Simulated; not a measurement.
Level of theory: DFT PBE, scalar-relativistic, plane waves, PAW. Settings: cutoff 420 eV, Γ-centred meshes spaced at most about 0.3 Å⁻¹, and about 0.25 Å⁻¹ or finer for metals (2π included), Gaussian smearing. No spin polarisation.

All energies are static (0 K, no zero-point motion).

Two forms of TeF were relaxed alike.

1.

```
Te F
1.0
     0.00000    3.34220    3.34220
     3.34220    0.00000    3.34220
     3.34220    3.34220    0.00000
Te F
2 2
Direct
  0.75000 0.75000 0.75000
  0.50000 0.50000 0.50000
  0.25000 0.25000 0.25000
  0.00000 0.00000 0.00000
```

2.

```
Te F
1.0
     3.26458    0.00000    0.00000
     0.00000    3.26458    0.00000
     0.00000    0.00000    3.26458
Te F
1 1
Direct
  0.00000 0.00000 0.00000
  0.50000 0.50000 0.50000
```

Task: Which would you expect to be lower, and how large is the difference?

Result: Cell 1 is lower, by 207 meV/atom. Cell 1 has space group Fd-3m (No. 227), 18.7 Å³/atom and no gap on its mesh; cell 2 has the caesium chloride type, space group Pm-3m (No. 221), 17.4 Å³/atom and no gap. Counting F atoms around Te (those within 1.25 times the shortest such distance or 1.15 times the sum of covalent radii; a plus sign parts nearer from farther groups; the shortest distance is added where it is long for a bond), cell 1 has Te 4+6 from 2.9 Å and cell 2 has Te 8 from 2.8 Å. Cell 1 holds Te–Te bonds in all directions (shortest 2.89 Å); in cell 2 the shortest Te–Te distance is 3.26 Å, near bonding range too. The lower one is the more open, so pressure narrows the difference. In cell 1, Te has 4 F at 2.89 Å, 4 Te at 2.89 Å and 6 F at 3.34 Å; F is surrounded by 4 F at 2.89 Å, 4 Te at 2.89 Å and 6 Te at 3.34 Å (long contacts). In cell 2, around Te lie 8 F at 2.83 Å and 6 Te at 3.26 Å; F is surrounded by 8 Te at 2.83 Å and 6 F at 3.26 Å (long contacts). Both come from invented guesses. The lowest form computed isn't among them: it has space group P4/mmm (No. 123), 23.1 Å³/atom and lies 168 meV/atom below the best shown.

Spin–orbit coupling, which can matter for Te, is left out. In Pm-3m an odd number of electrons in the primitive cell allows no gap without spin; a larger cell or a magnetic state could open one. Cells relaxed within their symmetry can be saddle points. Some types were kept out of the candidates beforehand, so the set may lack a known form.
